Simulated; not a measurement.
Input, command and steps of a relaxation.

```yaml
crystal:
  lattice:
    - [3.7551170683, 0.0, 0.0]
    - [0.0, 3.7551170683, 0.0]
    - [0.0, 0.0, 4.5257163496]
  atoms:
    - { symbol: Mg, position: [0.0, 0.5, 0.125] }
    - { symbol: Mg, position: [0.5, 0.0, 0.875] }
    - { symbol: B, position: [0.5, 0.25, 0.1242964535] }
    - { symbol: B, position: [0.5, 0.75, 0.1242964535] }
    - { symbol: B, position: [0.25, 0.5, 0.8757035465] }
    - { symbol: B, position: [0.75, 0.5, 0.8757035465] }
basis:
  ecutwfc: 420
kpoints:
  mp_grid: { grid: [4, 4, 4] }
hamiltonian:
  xc: pbe
scf:
  occupations: { method: gaussian, width: 0.1 }
  lower_state_search: "off"
output:
  forces: true
  stress: true
  eigenvalues: true
relax:
  adjacent_minimum: "off"
  f_tol: 0.04
  max_steps: 70
  cell: { stress_tol: 0.4 }
```

```bash
dft run input.yaml --threads 1 --pin off --max-ram 2560MiB --backend cpu --events-out ev --progress --plain --runs-dir out
```

Level of theory: DFT PBE, scalar-relativistic, plane waves, PAW.

Of 26 frames 10 are shown, positions in Å and forces in eV/Å; the SCF threshold varies from step to step. Steps run on the plane waves of an earlier cell, with a Pulay correction in the pressure. The basis is chosen afresh for the last frame, the zero of the energies, and at times for earlier ones too; energy and pressure step there, also at an unchanged geometry. Here that happened at steps 20 (-45 meV/atom, 2.7 GPa), 26 (-2 meV/atom, 0.1 GPa); the frames before carry an error of that size.

```xyz
6
Lattice="3.7551 0.0000 0.0000 0.0000 3.7551 0.0000 0.0000 0.0000 4.5257" Properties=species:S:1:pos:R:3:forces:R:3 pbc="T T T" step=1 free_energy_over_end_meV_per_atom=3881.06 pressure_GPa=97.60
Mg    0.0000    1.8776    0.5657    0.0000    0.0000   31.0775
Mg    1.8776    0.0000    3.9600    0.0000    0.0000  -31.0775
B     1.8776    0.9388    0.5625    0.0000   11.1069   14.2220
B     1.8776    2.8163    0.5625    0.0000  -11.1069   14.2220
B     0.9388    1.8776    3.9632   11.1069    0.0000  -14.2220
B     2.8163    1.8776    3.9632  -11.1069    0.0000  -14.2220
6
Lattice="3.8696 0.0000 0.0000 0.0000 3.8696 0.0000 0.0000 0.0000 5.0868" Properties=species:S:1:pos:R:3:forces:R:3 pbc="T T T" step=4 free_energy_over_end_meV_per_atom=641.20 pressure_GPa=9.63
Mg    0.0000    1.9348    1.1334    0.0000    0.0000    4.5339
Mg    1.9348    0.0000    3.9534    0.0000    0.0000   -4.5339
B     1.9348    1.0375    0.6120    0.0000   -0.2419    1.2718
B     1.9348    2.8321    0.6120    0.0000    0.2419    1.2718
B     1.0375    1.9348    4.4748   -0.2419    0.0000   -1.2718
B     2.8321    1.9348    4.4748    0.2419    0.0000   -1.2718
6
Lattice="3.5512 0.0000 0.0000 0.0000 3.5512 0.0000 0.0000 0.0000 5.4038" Properties=species:S:1:pos:R:3:forces:R:3 pbc="T T T" step=7 free_energy_over_end_meV_per_atom=137.30 pressure_GPa=4.01
Mg    0.0000    1.7756    1.8206    0.0000    0.0000    0.3412
Mg    1.7756    0.0000    3.5832    0.0000    0.0000   -0.3412
B     1.7756    0.8195    0.5498    0.0000    1.0485    0.1517
B     1.7756    2.7317    0.5498    0.0000   -1.0485    0.1517
B     0.8195    1.7756    4.8539    1.0485    0.0000   -0.1517
B     2.7317    1.7756    4.8539   -1.0485    0.0000   -0.1517
6
Lattice="3.5389 0.0000 0.0000 0.0000 3.5389 0.0000 0.0000 0.0000 5.7106" Properties=species:S:1:pos:R:3:forces:R:3 pbc="T T T" step=9 free_energy_over_end_meV_per_atom=117.08 pressure_GPa=-0.21
Mg    0.0000    1.7694    1.8795    0.0000    0.0000    0.0819
Mg    1.7694    0.0000    3.8311    0.0000    0.0000   -0.0819
B     1.7694    0.8458    0.5760    0.0000    0.1954    0.0899
B     1.7694    2.6930    0.5760    0.0000   -0.1954    0.0899
B     0.8458    1.7694    5.1346    0.1954    0.0000   -0.0899
B     2.6930    1.7694    5.1346   -0.1954    0.0000   -0.0899
6
Lattice="3.5116 0.0000 0.0000 0.0000 3.5116 0.0000 0.0000 0.0000 5.6533" Properties=species:S:1:pos:R:3:forces:R:3 pbc="T T T" step=12 free_energy_over_end_meV_per_atom=112.72 pressure_GPa=0.40
Mg    0.0000    1.7558    1.9144    0.0000    0.0000    0.0349
Mg    1.7558    0.0000    3.7389    0.0000    0.0000   -0.0349
B     1.7558    0.8618    0.6085    0.0000    0.0046    0.1364
B     1.7558    2.6499    0.6085    0.0000   -0.0046    0.1364
B     0.8618    1.7558    5.0449    0.0046    0.0000   -0.1364
B     2.6499    1.7558    5.0449   -0.0046    0.0000   -0.1364
6
Lattice="3.3825 0.0000 0.0000 0.0000 3.3825 0.0000 0.0000 0.0000 6.1269" Properties=species:S:1:pos:R:3:forces:R:3 pbc="T T T" step=15 free_energy_over_end_meV_per_atom=91.46 pressure_GPa=0.71
Mg    0.0000    1.6912    2.1228    0.0000    0.0000   -0.2453
Mg    1.6912    0.0000    4.0041    0.0000    0.0000    0.2453
B     1.6912    0.8521    0.6777    0.0000   -0.2427   -0.1701
B     1.6912    2.5304    0.6777    0.0000    0.2427   -0.1701
B     0.8521    1.6912    5.4492   -0.2427    0.0000    0.1701
B     2.5304    1.6912    5.4492    0.2427    0.0000    0.1701
6
Lattice="3.3752 0.0000 0.0000 0.0000 3.3752 0.0000 0.0000 0.0000 6.2669" Properties=species:S:1:pos:R:3:forces:R:3 pbc="T T T" step=18 free_energy_over_end_meV_per_atom=86.12 pressure_GPa=0.14
Mg    0.0000    1.6876    2.1079    0.0000    0.0000    0.0319
Mg    1.6876    0.0000    4.1590    0.0000    0.0000   -0.0319
B     1.6876    0.8452    0.6669    0.0000   -0.0380    0.0094
B     1.6876    2.5300    0.6669    0.0000    0.0380    0.0094
B     0.8452    1.6876    5.6000   -0.0380    0.0000   -0.0094
B     2.5300    1.6876    5.6000    0.0380    0.0000   -0.0094
6
Lattice="3.3729 0.0000 0.0000 0.0000 3.3729 0.0000 0.0000 0.0000 6.2814" Properties=species:S:1:pos:R:3:forces:R:3 pbc="T T T" step=20 free_energy_over_end_meV_per_atom=41.13 pressure_GPa=2.75
Mg    0.0000    1.6865    2.1145    0.0000    0.0000   -0.0159
Mg    1.6865    0.0000    4.1670    0.0000    0.0000    0.0159
B     1.6865    0.8441    0.6676    0.0000    0.0248   -0.0182
B     1.6865    2.5288    0.6676    0.0000   -0.0248   -0.0182
B     0.8441    1.6865    5.6138    0.0248    0.0000    0.0182
B     2.5288    1.6865    5.6138   -0.0248    0.0000    0.0182
6
Lattice="3.3262 0.0000 0.0000 0.0000 3.3262 0.0000 0.0000 0.0000 6.9500" Properties=species:S:1:pos:R:3:forces:R:3 pbc="T T T" step=23 free_energy_over_end_meV_per_atom=2.81 pressure_GPa=0.54
Mg    0.0000    1.6631    2.2175    0.0000    0.0000    0.0515
Mg    1.6631    0.0000    4.7325    0.0000    0.0000   -0.0515
B     1.6631    0.8443    0.6909    0.0000   -0.1430   -0.0655
B     1.6631    2.4819    0.6909    0.0000    0.1430   -0.0655
B     0.8443    1.6631    6.2591   -0.1430    0.0000    0.0655
B     2.4819    1.6631    6.2591    0.1430    0.0000    0.0655
6
Lattice="3.3290 0.0000 0.0000 0.0000 3.3290 0.0000 0.0000 0.0000 7.0039" Properties=species:S:1:pos:R:3:forces:R:3 pbc="T T T" step=26 free_energy_over_end_meV_per_atom=0.00 pressure_GPa=0.04
Mg    0.0000    1.6645    2.2303    0.0000    0.0000    0.0015
Mg    1.6645    0.0000    4.7736    0.0000    0.0000   -0.0015
B     1.6645    0.8422    0.6873    0.0000    0.0048   -0.0062
B     1.6645    2.4868    0.6873    0.0000   -0.0048   -0.0062
B     0.8422    1.6645    6.3166    0.0048    0.0000    0.0062
B     2.4868    1.6645    6.3166   -0.0048    0.0000    0.0062
```

The start is a random arrangement. At the end the space group is P-4m2 (tolerance 0.05 Å).

It took 87 s on 1 thread of Arm Neoverse V1 (shared host), peak memory 0.33 GiB.

The k mesh is coarse. The cell holds layers, and where no dispersion correction was added their binding is poorly described.